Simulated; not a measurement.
Input

```yaml
crystal:
  lattice:
    - [0.0, 1.728908583, 1.728908583]
    - [1.728908583, 0.0, 1.728908583]
    - [1.728908583, 1.728908583, 0.0]
  atoms:
    - { symbol: Co, position: [0.0, 0.0, 0.0] }
hamiltonian:
  xc: pbe
  pseudopotentials:
    kind: paw
    paw:
      Co: "pseudopotentials/Co.paw"
basis:
  ecutwfc: 420
  fft_grid_basis: typed
kpoints:
  mp_grid: { grid: [26, 26, 26], shift: [0, 0, 0] }
magnetization:
  spin_polarized: false
scf:
  occupations: { method: fermi_dirac, width: 0.1 }
```

Terminal output

```
Engine: dft, x86_64-unknown-linux-gnu
Pseudopotentials: kind: paw
Pseudopotential: Co, paw, valence charge 17, recommended cutoff 420 eV (normal) 
Functional definition: PBE
  parameter kappa = 0.804
  parameter beta = 0.06672455060314922
  exchange = pbe_x(kappa = kappa, mu = beta*pi^2/3)
  correlation = pbe_c(beta = beta)
Crystal: 1 atoms, lattice volume = 10.336 Å³
Basis set: ecut = 420 eV, 181 PW (Γ)
Bands: 13, of which v1, the nominal top of the filled ones, is band 9 counted from 1 (8 counted from 0)
Symmetry: 48 space group operations
Space group: Fm-3m (ITA 225), of the structure as read, at distance tolerance 2.2e-5 Å
k-points: 511 of 17576
Non-local potential: Co, projectors of the file, l = 0: 3, l = 1: 2, l = 2: 3, l = 3: 1
PAW form: soft (Blöchl's): semilocal exchange-correlation on the pseudo side does not see the compensation charge
PAW one-centre angular grid: Co, 590 points (default); XC on 64 Gauss nodes
Initial density: superposition of atomic densities (neutral atoms: chi_scale 0, normalization atom), corrected by the library's trained network
Initial wavefunctions: pseudopotential atomic-orbital guess
Functional: x = pbe(κ = 0.804, μ = 0.2195149727645171), c = pbe(β = 0.06672455060314922)
SCF iter   1: F=—  HF=-5125.991857 eV  |F-HF|=—  |Δ(HF+E_count)|=         —  Δρ=2.69e-3  dr2=1.29e-4  ethr=1.77e-3  ⟨swp⟩=5.1  Hψ=33292  notcnv=0
SCF iter   2: F=—  HF=-5125.991975 eV  |F-HF|=—  |Δ(HF+E_count)|=   1.17e-4  Δρ=1.24e-3  dr2=2.16e-5  ethr=7.57e-7  ⟨swp⟩=2.1  Hψ=15337  notcnv=0
SCF iter   3: F=—  HF=-5125.991955 eV  |F-HF|=—  |Δ(HF+E_count)|=   1.95e-5  Δρ=1.77e-4  dr2=1.30e-6  ethr=1.27e-7  ⟨swp⟩=2.4  Hψ=9774  notcnv=0
iter 4 did not close the SCF: its close was put off for the readings that it lacked (scf_convergence_deferred on its scf_iter line)
SCF iter   4: F=-5125.991955 eV  HF=-5125.991955 eV  |F-HF|=1.61e-8  |Δ(HF+E_count)|=   1.94e-7  Δρ=2.96e-5  dr2=1.82e-8  ethr=7.62e-9  ⟨swp⟩=2.7  Hψ=10270  notcnv=0
iter 5 did not close the SCF: its close was put off for the readings that it lacked (scf_convergence_deferred on its scf_iter line)
SCF iter   5: F=-5125.991955 eV  HF=-5125.991955 eV  |F-HF|=6.91e-11  |Δ(HF+E_count)|=   2.10e-8  Δρ=5.04e-6  dr2=7.58e-10  ethr=1.07e-10  ⟨swp⟩=2.5  Hψ=11221  notcnv=0
SCF iter   6: F=-5125.991955 eV  HF=-5125.991955 eV  |F-HF|=3.64e-12  |Δ(HF+E_count)|=  3.19e-10  Δρ=8.83e-7  dr2=1.58e-11  ethr=4.46e-12  ⟨swp⟩=1.0  Hψ=17586  notcnv=0
SCF 1 converged in 6 iterations: F = -5125.991955 eV  dr2 = 1.58e-11
SCF converged after 6 iterations
Free energy (F): -5125.991955 eV
Harris-Foulkes:  -5125.991955 eV  (|F-HF|=3.64e-12)
Internal energy: -5125.917010 eV  (E = F + TS)
E sigma→0 (E₀):  -5125.954483 eV
Entropy (-TS):   -0.074944 eV (-74.944 meV/atom)
Fermi energy:    19.706030 eV
--- Per-component energies (eV) ---
  E_band       = -226.949368
  E_kinetic    = 455.571238
  E_local      = -2760.827243  (includes V_loc(G=0)·N_el)
  E_nonlocal   = 452.533415
  E_hartree    = 1159.588077
  E_xc         = -159.657654
  E_vxc        = -206.081047  (∫ρ·V_xc dr)
  E_paw        = -1514.174488  (= ΣΔE_a)
  E_vpaw       = -487.322086  (= ΣTr[D̂ρ^β])
  E_aug_tail   = 0.000067  (compensation charges beyond the density's cutoff)
  E_ewald      = -2758.950422
  E_smearing   = -0.074944  (= −TS)
  E_closure    = 0.000000  (closes the sum)
  Σ components = -5125.991955   (vs F -5125.991955, Δ=0.00e0)
```

Command:

```sh
dft run input.yaml --threads 1 --pin off --max-ram 3584MiB --backend cpu --events-out ev --progress --plain --runs-dir out
```

On 1 thread of Intel(R) Xeon(R) Platinum 8259CL CPU @ 2.50GHz (Skylake/Cascade Lake) (shared host) this took about 4.7 s of wall time and 4.7 s of CPU time.
